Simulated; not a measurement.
ThAs in the zincblende structure

Level of theory: DFT, PBE, scalar-relativistic, no spin polarisation; plane waves to 420 eV with PAW datasets, Γ-centred 10×10×10 mesh, 0.05 eV Gaussian smearing; PAW files: the program's generated set soft_2.

```xyz
2
Lattice="0.0000 3.3140 3.3140 3.3140 0.0000 3.3140 3.3140 3.3140 0.0000" Properties=species:S:1:pos:R:3 pbc="T T T"
Th    0.0000    0.0000    0.0000
As    1.6570    1.6570    1.6570
```

The start was a prototype's sites filled with these elements. The Crystallography Open Database lists the compound in space group Fm-3m (rock salt), so this is a trial structure.

The geometry was relaxed with PBE and stays fixed; the gap of the first row includes a band path, the others are on their meshes. A negative pressure means that the level wants a smaller cell.

```tsv
level	k-mesh	gap (eV)	P (GPa)	f electrons (Löwdin)	rough cost (core-min)
PBE	10×10×10	metal	0.0	0.46	–
```

Task: Give the gap and the pressure for PBEsol (10×10×10).

Result: Gap zero (metallic), pressure -2.1 GPa; cost about 12 core-seconds.

Task: What do the gap and the pressure become under LDA (10×10×10)?

Result: Gap zero (metallic), pressure -3.3 GPa; cost about 11 core-seconds.

Task: What do the gap and the pressure become under r²SCAN (10×10×10, 500 eV)?

Result: Gap zero (metallic), pressure -0.2 GPa; cost roughly 22 core-seconds.

Task: Give the gap and the pressure for HSE06 (6×6×6).

Result: Gap zero (metallic), pressure -0.7 GPa; cost of the order of 3 core-minutes.

Task: And under PBE with spin–orbit coupling (10×10×10): gap, pressure?

Result: Gap zero (metallic), pressure -0.1 GPa; cost of the order of 60 core-seconds.

**Reading the ladder.**

To first order a pressure P at this geometry moves the equilibrium volume by ΔV/V ≈ P/B0, with B0 = 61 GPa from PBE's equation of state: r²SCAN −0.20/60.9 = −0.3 %, about 36.3 Å³/atom; PBEsol −2.15/60.9 = −3.5 %, about 35.1 Å³/atom; LDA −3.32/60.9 = −5.4 %, about 34.4 Å³/atom; HSE06 −0.67/60.9 = −1.1 %, about 36.0 Å³/atom (from 36.40). These are estimates, not relaxations.

The pressures rise from LDA over PBEsol to PBE. The gradient terms favour an uneven density and so weaken the binding; PBEsol's are smaller than PBE's, and LDA has none.

The cell is a metal with an odd number of electrons, and spin polarisation wasn't tried.

The hybrid's mesh is coarser. The hybrid's pressure is less tightly converged. Pressures are a third of the stress tensor's trace; costs are rough, on shared cores.
